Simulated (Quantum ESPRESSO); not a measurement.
# MgO (Periclase): zone-centre phonons

Which modes does MgO (Periclase) have at the zone centre?

Main program and level: Quantum ESPRESSO 7.5; DFT PBEsol, scalar-relativistic, plane waves, GBRV ultrasoft pseudopotentials.

The database entry behind the starting cell differs from later determinations by our own check (about 0.1 % long), so it need not match the best structure at ambient conditions.

## 1. The starting structure

Symmetry: Fm-3m, No. 225, cubic system. Conventional cell: a = 4.217 Å, b = 4.217 Å, c = 4.217 Å, α = 90.00°, β = 90.00°, γ = 90.00°. Nearest to Mg lie 6 O at 2.11 Å. Nearest to O lie 6 Mg at 2.11 Å. Farther neighbours and most contacts between anions are not listed.

## 2. A first look

A cheap run with smearing and empty bands tells whether the crystal has a gap, which decides between fixed occupations and smearing later on.

File probe.in:

```
&CONTROL
  calculation = 'scf'
  prefix      = 'x'
  outdir      = './tmp'
  pseudo_dir  = './pseudo'
  tprnfor     = .true.
  tstress     = .true.
  verbosity   = 'high'
/
&SYSTEM
  ibrav       = 0
  nat         = 2
  ntyp        = 2
  ecutwfc     = 55.0
  ecutrho     = 440.0
  occupations = 'smearing'
  smearing    = 'gaussian'
  degauss     = 0.01
/
&ELECTRONS
  conv_thr         = 1.0d-07
  mixing_beta      = 0.7
  electron_maxstep = 100
/
ATOMIC_SPECIES
 Mg     24.3050  Mg.upf
 O      15.9990  O.upf
CELL_PARAMETERS angstrom
    -2.108500000    0.000000000    2.108500000
     0.000000000    2.108500000    2.108500000
    -2.108500000    2.108500000    0.000000000
ATOMIC_POSITIONS crystal
 Mg     0.000000000   0.000000000   0.000000000
 O      0.500000000   0.500000000   0.500000000
K_POINTS automatic
 8 8 8 0 0 0
```

Launch:

```bash
$ OMP_NUM_THREADS=1 mpirun -n 4 pw.x -nk 4 -in probe.in > probe.out
```

What it wrote:

```text
[banners, grids, parts of the stress and lines that vanish by symmetry left out]
Program PWSCF v.7.5
     Message from routine setup:
     using ibrav=0 with symmetry is DISCOURAGED, use correct ibrav instead
[...]
kinetic-energy cutoff     =      55.0000  Ry
     charge density cutoff     =     440.0000  Ry
     scf convergence threshold =      1.0E-07
[...]
Exchange-correlation= SLA  PW   PSX  PSC
                           (   1   4  10   8   0   0   0)
[...]
48 Sym. Ops., with inversion, found
[...]
(     0          1          0      )
                  (     0          0          1      )
[...]
(  0.0000000  1.0000000  0.0000000 )
                  ( -0.0000000 -0.0000000  1.0000000 )
[...]
(     1          0         -1      )
                  (     0          0         -1      )
[...]
( -0.0000000 -1.0000000 -0.0000000 )
[...]
(     0          1         -1      )
                  (     0          1          0      )
[...]
( -1.0000000  0.0000000  0.0000000 )
                  (  0.0000000  1.0000000 -0.0000000 )
[...]
number of k points=    29  Gaussian smearing, width (Ry)=  0.0100
[...]
End of self-consistent calculation
[...]
the Fermi energy is    10.3223 ev
!    total energy              =    -157.60604232 Ry
[...]
convergence has been achieved in   7 iterations
[...]
atom    1 type  1   force =    -0.00000000    0.00000000    0.00000000
     atom    2 type  2   force =     0.00000000    0.00000000    0.00000000
[...]
Total force =     0.000000     Total SCF correction =     0.000000
[...]
total   stress  (Ry/bohr**3)                   (kbar)     P=       -2.25
[...]
XML data file, charge density, pseudopotentials, collected wavefunctions

   JOB DONE.
```

Elapsed: 3.3 s, on 4 MPI ranks of Intel Xeon Platinum 8488C (Sapphire Rapids), shared host; 11 s of CPU time.

This step gave:

```yaml
volume_per_atom: 9.374 Å³
pressure: -0.225 GPa
gap_on_the_k_mesh: 4.630 eV
```

A gap of 4.6 eV opens on this mesh, so the crystal is taken as an insulator; the start stands at -0.23 GPa.

## 3. Relaxation

The relaxation runs at a cutoff a fifth above that of the response, since stress converges more slowly with the basis than frequencies do. Forces and stress are brought to rest with tight thresholds.

File relax.in:

```
&CONTROL
  calculation   = 'vc-relax'
  prefix        = 'x'
  outdir        = './tmp'
  pseudo_dir    = './pseudo'
  tprnfor       = .true.
  tstress       = .true.
  forc_conv_thr = 2.0d-05
  etot_conv_thr = 1.0d-07
  nstep         = 40
/
&SYSTEM
  ibrav       = 0
  nat         = 2
  ntyp        = 2
  ecutwfc     = 66
  ecutrho     = 528.0
  occupations = 'fixed'
  nbnd        = 10
/
&ELECTRONS
  conv_thr         = 1.0d-11
  mixing_beta      = 0.7
  electron_maxstep = 100
/
&IONS
/
&CELL
  press_conv_thr = 0.2
/
ATOMIC_SPECIES
 Mg     24.3050  Mg.upf
 O      15.9990  O.upf
CELL_PARAMETERS angstrom
    -2.108500000    0.000000000    2.108500000
     0.000000000    2.108500000    2.108500000
    -2.108500000    2.108500000    0.000000000
ATOMIC_POSITIONS crystal
 Mg     0.000000000   0.000000000   0.000000000
 O      0.500000000   0.500000000   0.500000000
K_POINTS automatic
 10 10 10 0 0 0
```

Launch:

```bash
$ OMP_NUM_THREADS=1 mpirun -n 4 pw.x -nk 4 -in relax.in > relax.out
```

What it wrote:

```text
[banners, grids, parts of the stress and lines that vanish by symmetry left out]
[banner, memory and clock lines left out]
Program PWSCF v.7.5

[...]
kinetic-energy cutoff     =      66.0000  Ry
     charge density cutoff     =     528.0000  Ry
     scf convergence threshold =      1.0E-11
[...]
energy convergence thresh.=      1.0E-07
     force convergence thresh. =      2.0E-05
     press convergence thresh. =      2.0E-01
     Exchange-correlation= SLA  PW   PSX  PSC
                           (   1   4  10   8   0   0   0)
[...]
48 Sym. Ops., with inversion, found
[...]
number of k points=    47
[...]
End of self-consistent calculation
[...]
highest occupied, lowest unoccupied level (ev):     7.6615   12.2917
!    total energy              =    -157.60626113 Ry
[...]
convergence has been achieved in   9 iterations
[...]
atom    1 type  1   force =     0.00000000    0.00000000    0.00000000
     atom    2 type  2   force =     0.00000000    0.00000000    0.00000000
     Total force =     0.000000     Total SCF correction =     0.000000
[...]
total   stress  (Ry/bohr**3)                   (kbar)     P=       -1.59
[...]
number of bfgs steps    =   0
[...]
CELL_PARAMETERS (angstrom)
[...]
ATOMIC_POSITIONS (crystal)
Mg               0.0000000000        0.0000000000        0.0000000000
O                0.5000000000        0.5000000000        0.5000000000
[...]
New effective cutoffs (rho, wfc):  527.45   66.03
[...]
End of self-consistent calculation
[...]
highest occupied, lowest unoccupied level (ev):     7.6712   12.3092
!    total energy              =    -157.60626179 Ry
[...]
convergence has been achieved in   4 iterations
[...]
atom    1 type  1   force =    -0.00000000    0.00000000    0.00000000
     atom    2 type  2   force =     0.00000000    0.00000000   -0.00000000
     Total force =     0.000000     Total SCF correction =     0.000000
[...]
total   stress  (Ry/bohr**3)                   (kbar)     P=       -0.30
[...]
number of bfgs steps    =   1
[...]
CELL_PARAMETERS (angstrom)
[...]
ATOMIC_POSITIONS (crystal)
Mg              -0.0000000000        0.0000000000        0.0000000000
O                0.5000000000        0.5000000000        0.5000000000
[...]
New effective cutoffs (rho, wfc):  527.52   66.04
[...]
End of self-consistent calculation
[...]
highest occupied, lowest unoccupied level (ev):     7.6735   12.3133
!    total energy              =    -157.60626181 Ry
[...]
convergence has been achieved in   5 iterations
[...]
atom    1 type  1   force =    -0.00000000   -0.00000000    0.00000000
     atom    2 type  2   force =     0.00000000    0.00000000   -0.00000000
     Total force =     0.000000     Total SCF correction =     0.000000
[...]
total   stress  (Ry/bohr**3)                   (kbar)     P=       -0.01
[...]
bfgs converged in   3 scf cycles and   2 bfgs steps
[...]
End of BFGS Geometry Optimization
     Final enthalpy           =    -157.6062618137 Ry
     File ./tmp/x.bfgs deleted, as requested
[...]
CELL_PARAMETERS (angstrom)
[...]
ATOMIC_POSITIONS (crystal)
Mg              -0.0000000000        0.0000000000        0.0000000000
O                0.5000000000        0.5000000000        0.5000000000
[...]
Final scf calculation at the relaxed structure.
[...]
kinetic-energy cutoff     =      66.0000  Ry
     charge density cutoff     =     528.0000  Ry
     scf convergence threshold =      1.0E-13
[...]
press convergence thresh. =      2.0E-01
     Exchange-correlation= SLA  PW   PSX  PSC
                           (   1   4  10   8   0   0   0)
[...]
48 Sym. Ops., with inversion, found
[...]
number of k points=    47
[...]
End of self-consistent calculation
[...]
highest occupied, lowest unoccupied level (ev):     7.6735   12.3133
!    total energy              =    -157.60626073 Ry
[...]
convergence has been achieved in  11 iterations
[...]
atom    1 type  1   force =     0.00000000    0.00000000    0.00000000
     atom    2 type  2   force =     0.00000000    0.00000000    0.00000000
     Total force =     0.000000     Total SCF correction =     0.000000
[...]
total   stress  (Ry/bohr**3)                   (kbar)     P=       -0.01
[...]
XML data file, charge density, pseudopotentials, collected wavefunctions
```

It took 11 s on 4 MPI ranks; 41 s of CPU time.

Little changed from the start: no atom moved by 0.005 Å and no cell edge by 0.1 %.

The last row of the table of steps is pw.x's closing run on a basis chosen anew for the final cell, so its energy can jump.

Read from the output:

| Property | Result |
| --- | --- |
| volume per atom | 9.365 Å³ |
| pressure | -0.001 GPa |
| gap on the k-mesh | 4.640 eV |

## 4. Ground state

The response is built on this ground state, so it is converged far tighter than an energy would need. With a gap, occupations are fixed, which also allows the response to an electric field.

File scf.in:

```
&CONTROL
  calculation = 'scf'
  prefix      = 'x'
  outdir      = './tmp'
  pseudo_dir  = './pseudo'
  tprnfor     = .true.
  tstress     = .true.
/
&SYSTEM
  ibrav       = 0
  nat         = 2
  ntyp        = 2
  ecutwfc     = 55.0
  ecutrho     = 440.0
  occupations = 'fixed'
  nbnd        = 10
/
&ELECTRONS
  conv_thr         = 1.0d-12
  mixing_beta      = 0.7
  electron_maxstep = 100
/
ATOMIC_SPECIES
 Mg     24.3050  Mg.upf
 O      15.9990  O.upf
CELL_PARAMETERS angstrom
    -2.107799756    0.000000000    2.107799756
     0.000000000    2.107799756    2.107799756
    -2.107799756    2.107799756    0.000000000
ATOMIC_POSITIONS crystal
 Mg     0.000000000   0.000000000   0.000000000
 O      0.500000000   0.500000000   0.500000000
K_POINTS automatic
 12 12 12 0 0 0
```

Launch:

```bash
$ OMP_NUM_THREADS=1 mpirun -n 4 pw.x -nk 4 -in scf.in > scf.out
```

What it wrote:

```text
[banners, grids, parts of the stress and lines that vanish by symmetry left out]
[banner, memory and clock lines left out]
Program PWSCF v.7.5

[...]
kinetic-energy cutoff     =      55.0000  Ry
     charge density cutoff     =     440.0000  Ry
     scf convergence threshold =      1.0E-12
[...]
Exchange-correlation= SLA  PW   PSX  PSC
                           (   1   4  10   8   0   0   0)
[...]
48 Sym. Ops., with inversion, found
[...]
number of k points=    72
[...]
End of self-consistent calculation
[...]
highest occupied, lowest unoccupied level (ev):     7.6735   12.3135
!    total energy              =    -157.60604469 Ry
[...]
convergence has been achieved in  10 iterations
[...]
atom    1 type  1   force =    -0.00000000   -0.00000000    0.00000000
     atom    2 type  2   force =     0.00000000    0.00000000   -0.00000000
     Total force =     0.000000     Total SCF correction =     0.000000
[...]
total   stress  (Ry/bohr**3)                   (kbar)     P=       -1.00
[...]
XML data file, charge density, pseudopotentials, collected wavefunctions
```

Elapsed: 4.8 s, on 4 MPI ranks; 17 s of CPU time.

Read from the output:

```yaml
pressure: -0.1000 GPa
gap_on_the_k_mesh: 4.64 eV
```

The cell stands at -0.10 GPa, close enough for phonons.

(Part 1 of 5 ends here.)

[Host names and launcher messages were left out of these logs when they were recorded.]

[Logs are printed without paths, hosts, clocks, repeated set-up lines and the standing remarks that a program may print on its own settings, such as how far it seeks lower states.]

[Hosts, paths, dates, database ids (printed as entryN), source tags and the programs' standing remarks are cut or masked in the printed files.]
